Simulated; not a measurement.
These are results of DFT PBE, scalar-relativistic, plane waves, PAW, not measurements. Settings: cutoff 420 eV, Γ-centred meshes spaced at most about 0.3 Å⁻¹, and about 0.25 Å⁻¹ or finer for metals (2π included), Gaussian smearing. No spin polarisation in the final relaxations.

These are static total energies at zero pressure.

Two relaxed structures of Be3ZnTe4:

A.

```
Be Zn Te
1.0
     5.79558    0.00000    0.00000
     0.00000    5.79558    0.00000
     0.00000    0.00000    5.79558
Be Zn Te
3 1 4
Direct
  0.50000 0.50000 0.00000
  0.50000 0.00000 0.50000
  0.00000 0.50000 0.50000
  0.00000 0.00000 0.00000
  0.73935 0.73935 0.73935
  0.73935 0.26065 0.26065
  0.26065 0.73935 0.26065
  0.26065 0.26065 0.73935
```

B.

```
Be Zn Te
1.0
    -2.74648    2.74648    5.45866
     2.74648   -2.74648    5.45866
     2.74648    2.74648   -5.45866
Be Zn Te
3 1 4
Direct
  0.50000 0.50000 0.00000
  0.75000 0.25000 0.50000
  0.25000 0.75000 0.50000
  0.00000 0.00000 0.00000
  0.73414 0.73414 0.00000
  0.26586 0.26586 0.00000
  0.50000 0.00000 0.50000
  0.00000 0.50000 0.50000
```

Question: Which would you expect to be lower, and how large is the difference?

Answer: A is lower, by 0.46 eV/atom. A has Be and Zn ordered on zinc blende sites, space group P-43m (No. 215), 24.3 Å³/atom and a gap of 1.88 eV on its mesh; B has Be and Zn ordered on rock salt sites, space group I4/mmm (No. 139), 20.6 Å³/atom and no gap. Counting Te atoms around Be and Zn (those within 1.25 times the shortest such distance or 1.15 times the sum of covalent radii), A has Be 4, Zn 4 and B has Be 6, Zn 6. The lower one is the more open, so pressure narrows the difference. In A, Be is surrounded by 4 Te at 2.48 Å; Zn has 4 Te at 2.62 Å; Te has 3 Be at 2.48 Å and 1 Zn at 2.62 Å. In B, around Be on a site of symmetry 4/mmm lie 2 Te at 2.56 Å and 4 Te at 2.75 Å; Zn has 6 Te at 2.75–2.90 Å; around Te on a site of symmetry 4mm lie 1 Be at 2.56 Å, 4 Be at 2.75 Å and 1 Zn at 2.90 Å; 2 more sites not described. Both come from invented guesses.

Spin–orbit coupling, which can matter for Te, is left out. Kohn–Sham gaps at this level usually fall short of measured ones. The missing spin–orbit coupling can work the other way here. Cells relaxed within their symmetry can be saddle points.

Of two of the runs behind this (PBE cell relaxation; inputs of 8 atoms), the shorter took 40 s of wall time and the longer 1.7 min, on one thread of Intel Xeon 6975P-C (Granite Rapids). Launch command: `dft run input.yaml --threads 1 --pin off --max-ram 2560MiB --backend cpu --events-out ev --progress --plain --runs-dir out`. The hosts were shared, so the times are rough. The program was a development build.
